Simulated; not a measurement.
# 4 guesses for Hf2Ge3 and where they end

All numbers below come from DFT PBE, scalar-relativistic, plane waves, PAW. Settings: cutoff 420 eV, Γ-centred meshes spaced at most about 0.3 Å⁻¹, and about 0.25 Å⁻¹ or finer for metals (2π included), Gaussian smearing. No spin polarisation in the final relaxations.

Each guess was relaxed in cell and atoms at zero pressure, within the symmetry of its start. Temperature and zero-point effects are left out. Coordination counts Ge atoms around Hf (those within 1.25 times the shortest such distance or 1.15 times the sum of covalent radii; the shortest distance is added where it is long for a bond; a slash parts the counts of unlike sites).

| guess | made from | start group | V start (Å³/atom) | end group | V end (Å³/atom) | coordination at the end | gap on mesh (eV) | E over the lowest end (meV/atom) |
| --- | --- | --- | --- | --- | --- | --- | --- | --- |
| 1 | Al3Pd2 type | P-3m1 | 20.2 | ? | ? | ? | ? | ? |
| 2 | random cell | Pm-3m | 31.2 | Pm-3m | 25.3 | Hf 6/12 from 3.6 Å | 0 | 856 |
| 3 | Nd2O3 type | P321 | 17.7 | P6/mmm | 25.5 | Hf 6 | 0 | 0 |
| 4 | random cell | P6/mmm | 19.4 | P6/mmm | 27.3 | Hf 6 | 0 | 837 |

Guess 1 as it starts:

Space group P-3m1 (No. 164). a = 4.560 Å, b = 4.560 Å, c = 5.600 Å, α = 90.00°, β = 90.00°, γ = 120.00°
```csv
atom,site,symmetry,x,y,z
Hf,2d,3m.,0.3333,0.6667,0.1569
Ge,1a,-3m.,0.0000,0.0000,0.0000
Ge,2d,3m.,0.3333,0.6667,0.6449
```

Task: Fill in the missing row: what does this guess relax into, and where does it rank?

Result: It ends in space group P-3m1 (No. 164), with a = 4.702 Å, c = 5.567 Å, 21.3 Å³/atom and no gap. It lies 37 meV/atom over the lowest end, above guess 3 and below guess 4. Counting Ge atoms around Hf, this end has Hf 8 and the lowest (guess 3) has Hf 6.

```cif
data_structure
_symmetry_space_group_name_H-M 'P 1'
_symmetry_Int_Tables_number 1
_cell_length_a 4.7021
_cell_length_b 4.7021
_cell_length_c 5.5673
_cell_angle_alpha 90.000
_cell_angle_beta 90.000
_cell_angle_gamma 120.000
_cell_volume 106.60
loop_
_atom_site_label
_atom_site_type_symbol
_atom_site_fract_x
_atom_site_fract_y
_atom_site_fract_z
_atom_site_occupancy
Hf1 Hf 0.33333 0.66667 0.12414 1
Hf2 Hf 0.66667 0.33333 0.87586 1
Ge1 Ge 0.00000 0.00000 0.00000 1
Ge2 Ge 0.33333 0.66667 0.61789 1
Ge3 Ge 0.66667 0.33333 0.38211 1
```

Energies over the elements count from the elements' standard structures at the same level, with no fitted energy shifts.

Task: Is the lowest end bound against the elements?

Result: Yes: its formation energy is −0.16 eV/atom. Whether it is stable depends on the other phases of the system, which aren't compared here.

Spin–orbit coupling, which can matter for Hf, is left out. Cells relaxed within their symmetry can be saddle points. A lower structure may well exist outside this small set. Some types were kept out of the candidates beforehand, so the set may lack a known form.

Run times: 4 of the runs behind this (PBE cell relaxation; inputs of 5 atoms) needed 69 s to 4.8 min of wall time each, on one thread of Intel Xeon at 2.7 GHz. Launch command: `dft run input.yaml --threads 1 --pin off --max-ram 2560MiB --backend cpu --events-out ev --progress --plain --runs-dir out`. The hosts were shared, so the times are rough. The program was a development build.
